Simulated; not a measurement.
All numbers below come from DFT PBE, scalar-relativistic, plane waves, PAW. All cells share a 420 eV cutoff and Γ-centred k meshes spaced about 0.3 Å⁻¹ or finer (0.25 for metals, 2π included). No spin polarisation.

All energies are static (0 K, no zero-point motion).

Compare these two cells of MgW, each relaxed at this level.

A. Space group Fd-3m (No. 227), cubic, a = 6.473 Å. Around Mg lie 4 Mg at 2.80 Å, 4 W at 2.80 Å and 6 W at 3.24 Å; W has 4 Mg at 2.80 Å, 4 W at 2.80 Å and 6 Mg at 3.24 Å.

B. Space group R-3m (No. 166), trigonal, a = 2.850 Å, c = 14.751 Å. Mg has 6 Mg at 2.85 Å and 6 W at 2.96 Å; W has 6 W at 2.85 Å and 6 Mg at 2.96 Å.

Task: Which form is favoured at zero pressure, and by what margin per atom?

Result: A is lower, by 67 meV/atom. A has the NaTl (B32) type, space group Fd-3m (No. 227), 17.0 Å³/atom and no gap on its mesh; B has the CuPt (L1_1) type, space group R-3m (No. 166), 17.3 Å³/atom and no gap. Counting all near atoms (those within 1.25 times the shortest distance at each site; a plus sign parts nearer from farther groups), A has Mg 8+6, W 8+6 and B has Mg 12, W 12. Even the lower one lies +0.47 eV/atom against the reference forms of the elements (uncorrected), so neither is stable at this level. Both come from trial cells of a structure search. The part of the Crystallography Open Database at hand lists MgW in space group No. 13, which no cell shown has.

Spin–orbit coupling, which can matter for W, is left out. With atoms moved at random, B (by 73 meV/atom) fell into a lower structure. A had no clear such test and can be a saddle point.

Time and hardware: of two of the runs behind this (PBE cell relaxation; inputs of 2 to 4 atoms), the shorter needed 7.1 s of wall time and the longer 44 s, on one thread of Intel Xeon Platinum 8488C (Sapphire Rapids). Launch command: `dft run input.yaml --threads 1 --pin off --max-ram 2560MiB --backend cpu --events-out ev --progress --plain --runs-dir out`. The hosts were shared, so the times are rough. The program was a development build.
